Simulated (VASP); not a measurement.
A run of VASP 6.6.1 is set up as follows.

Contents of INCAR:

```
PREC = Accurate
ENCUT = 520
EDIFF = 1E-6
ISMEAR = 0
SIGMA = 0.1
LREAL = False
LASPH = True
NELM = 100
ALGO = Normal
ISIF = 2
LWAVE = False
LCHARG = False
GGA = PE
IVDW = 12
NBANDS = 26
```

KPOINTS

```
Automatic mesh
0
Gamma
  6 6 1
```

File POSCAR:

```
AlP
1.0
    3.6195237300      0.0000000000      0.0000000000
   -1.8097618600      3.1345995000      0.0000000000
    0.0000000000      0.0000000000     15.4750326700
Al P
4 4
Direct
    0.3333333300      0.6666666700      0.0691593200
    0.3333333300      0.6666666700      0.2272869900
    0.6666666700      0.3333333300      0.7272869900
    0.6666666700      0.3333333300      0.5691593200
    0.6666666700      0.3333333300      0.0000000000
    0.0000000000      0.0000000000      0.2964463100
    0.0000000000      0.0000000000      0.7964463100
    0.3333333300      0.6666666700      0.5000000000
```

Potentials or basis: VASP PAW PBE potentials, release 64 (Al, P).

Command:

```bash
$ cat potpaw_PBE.64/Al/POTCAR potpaw_PBE.64/P/POTCAR > POTCAR
$ mpirun -np 1 vasp_std > vasp.out
```

Predict the largest force.

1.737 eV/Å.

Predict the band gap on the k mesh.

none (metal or under the smearing width).

Estimate the dispersion energy per atom.

-0.283 eV.

Estimate the pressure.

1.9 GPa.

Forces in eV/Å, atoms in the order of the input:
```
Al   0.000  0.000 -1.737
Al   0.000  0.000  1.711
Al   0.000  0.000  1.711
Al   0.000  0.000 -1.737
P    0.000  0.000  0.376
P    0.000  0.000 -0.350
P    0.000  0.000 -0.350
P    0.000  0.000  0.376
```

Caveat: the k mesh is coarse (spacing up to 0.41 Å⁻¹), so the values aren't converged; forces of over 1 eV/Å show positions far from the minimum, so gaps and moduli don't describe the material at rest.

Timing: the PBE+D3(BJ) single point behind this (8 atoms in its input) took 21 s on one MPI rank of Intel Xeon 6975P-C (Granite Rapids). The host was shared with other jobs.
